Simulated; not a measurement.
# Structures of Mo₃As: which is lowest?

Plane-wave DFT with scalar-relativistic PAW potentials, cutoff 420 eV, Γ-centred meshes chosen by cell and gap, Gaussian smearing with energies taken to zero width. Every cell was relaxed (cell and atoms) in a run of its own, within the symmetry of its start. Functional: PBE.

Relaxed structures (starts from databases or built by putting these elements on another compound's sites):
A. Pm-3n, 8 atoms in the computed cell, a = 4.960 Å; sites (symmetry × multiplicity) Mo -4m.2 × 6, As m-3. × 2; start: built
B. Pm-3m, 4 atoms in the computed cell, a = 3.957 Å; sites (symmetry × multiplicity) Mo 4/mm.m × 3, As m-3m × 1; start: built
C. Fm-3m, 4 atoms in the computed cell, a = 6.270 Å; sites (symmetry × multiplicity) Mo -43m × 8 + m-3m × 4, As m-3m × 4; start: built
D. P4/mmm, 4 atoms in the computed cell, a = 4.403 Å, c = 3.198 Å; sites (symmetry × multiplicity) Mo 4/mmm × 1 + mmm. × 2, As 4/mmm × 1; start: built

Task: Rank them by energy. Could pressure change the order?

Result:
| structure | group | E − E(lowest) (meV/atom) | V (Å³/atom) | gap on mesh (eV) |
| --- | --- | --- | --- | --- |
| A | Pm-3n | 0.0 | 15.26 | 0.00 |
| D | P4/mmm | 187 | 15.50 | 0.00 |
| C | Fm-3m | 222 | 15.41 | 0.00 |
| B | Pm-3m | 317 | 15.49 | 0.00 |

A is lowest, 187 meV/atom under D. The lowest is also the densest of these, so pressure wouldn't bring one of the others in at first order. Other structures may lie lower than all of these, and vibrations aren't counted.

Run times: 4 timed runs behind this (PBE cell relaxation; inputs of 4 to 8 atoms) took 36 s to 5.5 min of wall time each, on one thread of Arm Neoverse V1. Launch command: `dft run input.yaml --threads 1 --pin off --max-ram 2560MiB --backend cpu --events-out ev --progress --plain --runs-dir out`. The hosts were shared with other jobs. The program was a development build.
